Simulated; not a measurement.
## Polymorphs of NbTe₄Mo

All numbers below come from DFT PBE, scalar-relativistic, plane waves, PAW. Settings: cutoff 420 eV, Γ-centred meshes spaced at most about 0.3 Å⁻¹, and about 0.25 Å⁻¹ or finer for metals (2π included), Gaussian smearing. Spin is collinear in cells that carry moments; the others ran without spin or lost their moments.

Energies over the elements count from the elements' standard structures at the same level, with no fitted energy shifts.

All energies are static (0 K, no zero-point motion). The comparison covers the computed candidates alone. The k mesh leaves some 4 meV/atom of noise in the energy of each metallic cell. No dispersion correction is applied, so the spacing and binding between layers, chains or molecules are poorly described (P-6m2 at 27.9 Å³/atom, P-6m2 at 32.4 Å³/atom, P-3m1), and this can change margins and order among such cells. These runs have no spin–orbit coupling, which can matter for Te. The reference form of Te is held partly by dispersion forces, which this level lacks. Another magnetic order may lie lower.

Invented guesses were relaxed alike, and ends that match in structure, energy and magnetic state were merged. ΔE counts from the first row. Coordination counts Te atoms around Mo and Nb (those within 1.25 times the shortest such distance or 1.15 times the sum of covalent radii, 1.27 where that leaves under three). The ends were matched against large subsets of the Crystallography Open Database and the Materials Project, so a missing match doesn't prove that a structure is unreported.

```csv
#,reached from,type and space group,atoms,Å³/atom,coordination,ΔE (meV/atom),gap on mesh (eV),moments,in databases
1,Nb and Mo ordered on 2H molybdenite sites,P-6m2 (No. 187),6,27.9,"Nb 6, Mo 6",0,0.00,none,no match
2,Nb/Mo ordered on a cell of Te2Mo,P-6m2 (No. 187),6,32.4,"Nb 6, Mo 6",6,0.00,"parallel, 0.3 μB",no match
3,Nb/Mo ordered on a cell of NbTe2,P-3m1 (No. 164),6,29.0,"Nb 6, Mo 6",96,0.00,none,no match
```

The first two are tied within the noise. The first: Space group P-6m2 (No. 187), hexagonal, a = 3.623 Å, c = 14.736 Å. Around Nb lie 6 Te at 2.80 Å; Te on its first site is surrounded by 3 Mo at 2.75 Å; Te on its second site is surrounded by 3 Nb at 2.80 Å; Mo is surrounded by 6 Te at 2.75 Å. Its energy over the elements is −0.35 eV/atom. A negative formation energy is needed for stability but isn't enough: competing phases decide. An observed structure of this formula, if there is one, may be missing.

```cif
data_structure
_symmetry_space_group_name_H-M 'P 1'
_symmetry_Int_Tables_number 1
_cell_length_a 3.6234
_cell_length_b 3.6234
_cell_length_c 14.7359
_cell_angle_alpha 90.000
_cell_angle_beta 90.000
_cell_angle_gamma 120.000
_cell_volume 167.55
loop_
_atom_site_label
_atom_site_type_symbol
_atom_site_fract_x
_atom_site_fract_y
_atom_site_fract_z
_atom_site_occupancy
Nb1 Nb 0.00000 0.00000 0.00000 1
Te1 Te 0.00000 0.00000 0.37898 1
Te2 Te 0.33333 0.66667 0.87328 1
Te3 Te 0.00000 0.00000 0.62102 1
Te4 Te 0.33333 0.66667 0.12672 1
Mo1 Mo 0.33333 0.66667 0.50000 1
```

The second: Space group P-6m2 (No. 187), hexagonal, a = 3.616 Å, c = 17.156 Å. Nb is surrounded by 6 Te at 2.81 Å; Te on its first site is surrounded by 3 Mo at 2.75 Å; Te on its second site has 3 Nb at 2.81 Å; around Mo lie 6 Te at 2.75 Å. Counting Te atoms around Mo and Nb, the first and the second both have Nb 6, Mo 6. Cells relaxed within their symmetry can be saddle points.
